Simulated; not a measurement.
Method: DFT PBE, scalar-relativistic, plane waves, PAW. Cutoff 420 eV, Γ-centred 6×6×6 mesh (8-atom cell), Gaussian smearing of 0.02 eV, no spin polarisation.

Energies over the elements count from the elements' standard structures at the same level, with no fitted energy shifts. The references include grey tin.

Problem. Give a relaxed trial structure of a tetragonal semiconductor with formula Cd3SnS4, with a gap near 1.3 eV, a formation energy near −0.52 eV/atom and a density near 4.33 g/cm³, in a cell of 8 atoms. Its symmetry should be I-42m (No. 121).

Solution. Cd3SnS4, space group I-42m (No. 121). Around Cd on a site of symmetry -4 lie 4 S at 2.58 Å; Cd on a site of symmetry -42m has 4 S at 2.57 Å; Sn is surrounded by 4 S at 2.79 Å; S is surrounded by 3 Cd at 2.57–2.58 Å and 1 Sn at 2.79 Å.

```
Cd Sn S
1.0
    -3.04376    3.04376    6.04917
     3.04376   -3.04376    6.04917
     3.04376    3.04376   -6.04917
Cd Sn S
3 1 4
Cartesian
  3.0438 0.0000 3.0246
  0.0000 0.0000 6.0492
  0.0000 3.0438 3.0246
  0.0000 0.0000 0.0000
  1.6202 1.6202 -1.6000
  1.4236 1.4236 4.4491
  1.4236 -1.4236 7.6492
  -1.4236 1.4236 7.6492
```

| Property | Result |
| --- | --- |
| Volume per atom | 28.02 Å³ |
| Density | 4.33 g/cm³ |
| Formation energy | −0.520 eV/atom |
| Gap on the 6×6×6 mesh of the 8-atom cell | 1.33 eV |

The structure comes from a generated guess, relaxed at this level; another structure or a mixture of phases may lie lower. The answer needn't be unique; the calculation gave this one.

Kohn–Sham gaps at this level usually fall short of measured ones. The reference form of S is held partly by dispersion forces, which this level lacks. A later test with randomly moved atoms came back to the same energy, though modes that don't fit the test's cell weren't probed.

Of two of the runs behind this (PBE cell relaxation; inputs of 8 atoms), the shorter took 66 s of wall time and the longer 4.5 min, on one thread of Intel Xeon at 2.5 GHz (Skylake/Cascade Lake). Launch command: `dft run input.yaml --threads 1 --pin off --max-ram 2560MiB --backend cpu --events-out ev --progress --plain --runs-dir out`. The hosts were shared, so the times are rough. The program was a development build.
